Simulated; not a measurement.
Theory: DFT PBE, scalar-relativistic, plane waves, PAW. All cells share a 420 eV cutoff and Γ-centred k meshes spaced about 0.3 Å⁻¹ or finer (0.25 for metals, 2π included). No spin polarisation.

These are static total energies at zero pressure.

Two relaxed structures of Hf2S:

A.

```xyz
12
Lattice="7.2537 0.0000 0.0000 0.0000 3.3541 0.0000 0.0000 0.0000 8.9050" Properties=species:S:1:pos:R:3 pbc="T T T"
Hf    1.1661    2.5156    8.3952
Hf    2.4608    0.8385    3.9427
Hf    4.7929    2.5156    4.9623
Hf    6.0876    0.8385    0.5098
Hf    3.6083    2.5156    1.5051
Hf    7.2351    2.5156    2.9473
Hf    0.0186    0.8385    5.9576
Hf    3.6454    0.8385    7.3998
S     2.1391    2.5156    5.9253
S     1.4877    0.8385    1.4728
S     5.7660    2.5156    7.4322
S     5.1146    0.8385    2.9797
```

B.

```xyz
6
Lattice="3.3115 0.0000 0.0000 -1.6558 2.8679 0.0000 0.0000 0.0000 12.1683" Properties=species:S:1:pos:R:3 pbc="T T T"
Hf    1.6558    0.9559    0.0000
Hf    0.0000    0.0000    9.6624
Hf    0.0000    0.0000    6.0841
Hf    0.0000    0.0000    2.5059
S     1.6558    0.9559    7.8440
S     1.6558    0.9559    4.3243
```

Problem. Which would you expect to be lower, and how large is the difference?

Solution. B is lower, by 42 meV/atom. A has space group Pnma (No. 62), 18.1 Å³/atom and no gap on its mesh; B has space group P-6m2 (No. 187), 19.3 Å³/atom and no gap. Counting S atoms around Hf (those within 1.25 times the shortest such distance or 1.15 times the sum of covalent radii, 1.27 where that leaves under three; the shortest distance is added where it exceeds 1.18 times the sum of covalent radii; a slash parts the counts of unlike sites), A has Hf 4 and B has Hf 2 from 4.3 Å/3/6. The lower one is the more open, so pressure narrows the difference. In A, Hf on its first site is surrounded by 3 S at 2.62–2.65 Å, 1 S at 2.82 Å, 9 Hf at 3.05–3.35 Å and 1 Hf at 3.65 Å; around Hf on its second site lie 4 S at 2.69–2.70 Å, 9 Hf at 3.15–3.45 Å and 1 Hf at 3.65 Å; S has 8 Hf at 2.62–2.82 Å. In B, Hf on a site of symmetry -6m2 is surrounded by 12 Hf at 3.15–3.31 Å; Hf on a site of symmetry 3m has 3 S at 2.64 Å, 9 Hf at 3.15–3.31 Å and 1 Hf at 3.58 Å; S is surrounded by 6 Hf at 2.60–2.64 Å; 1 more site not described. Both come from trial cells of a structure search, whose lowest cell (P6_3/mmc, 19.6 Å³/atom) lies 83 meV/atom below the lower of the two.

Spin–orbit coupling, which can matter for Hf, is left out. Cells relaxed within their symmetry can be saddle points. Some types were kept out of the candidates beforehand, so the set may lack a known form.

Time and hardware: 3 of the runs behind this (PBE cell relaxation; inputs of 6 to 12 atoms) took 2.9 to 14 min of wall time each, on one thread of Arm Neoverse V1. Launch command: `dft run input.yaml --threads 1 --pin off --max-ram 2560MiB --backend cpu --events-out ev --progress --plain --runs-dir out`. The hosts were shared, and the program was a development build.
